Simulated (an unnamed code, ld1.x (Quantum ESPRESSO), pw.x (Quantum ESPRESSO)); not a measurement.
**What a changed setting does to a pw.x run (bcc B)**

Potential: PAW, ld1.x (Quantum ESPRESSO) 7.5, PBE; core [He], reference 2s2 2p1; waves: 2s (bound): rcut 1.20, rcutus 1.34 bohr; 2s channel at 0.5 Ry: rcut 1.20, rcutus 1.34 bohr; 2p (bound): rcut 1.88, rcutus 2.08 bohr; 2p channel at 0.4 Ry: rcut 1.88, rcutus 2.08 bohr; 3d channel at 0.1 Ry: rcut 1.40, rcutus 1.92 bohr; 3d channel at 0.7 Ry: rcut 1.40, rcutus 1.92 bohr; local part: all-electron potential smoothed inside 1.84 bohr (lloc = -1); core correction: none; augmentation: PSQ, inside the norm-conserving radii.

The reference run (k-mesh 18³, cutoffs 40/320 Ry, Fermi–Dirac 0.01 Ry, mixing_beta 0.4, conv_thr 1e-9, no spin) gives -0.59 GPa at 6.178 Å³/atom, where all-electron LAPW gives -1.02 GPa. This run, with its own iteration cap, changes smearing to box, a wrong or extreme entry chosen on purpose.

```
&control
  calculation='scf', prefix='x', pseudo_dir='./', outdir='./tmp', tstress=.true., disk_io='none'
/
&system
  ibrav=0, nat=1, ntyp=1, ecutwfc=40, ecutrho=320, nbnd=8,
  occupations='smearing', smearing='box', degauss=0.01
/
&electrons
  conv_thr=1e-09, mixing_beta=0.4, electron_maxstep=70
/
ATOMIC_SPECIES
B 1.0 B.UPF
CELL_PARAMETERS angstrom
  -1.15592406 1.15592406 1.15592406
  1.15592406 -1.15592406 1.15592406
  1.15592406 1.15592406 -1.15592406
ATOMIC_POSITIONS crystal
B 0.0000 0.0000 0.0000
K_POINTS automatic
18 18 18 0 0 0
```

```bash
pw.x < B.scf.in > B.scf.out
```

Q: How does the run end?

A: It stops with "set_occupations: smearing box unknown".

```
Error in routine  set_occupations (1):
      smearing box unknown
```

Run time: one of the runs behind this took 1.1 s of wall time on one thread of Arm Neoverse V2. The host was shared, so the time is rough.
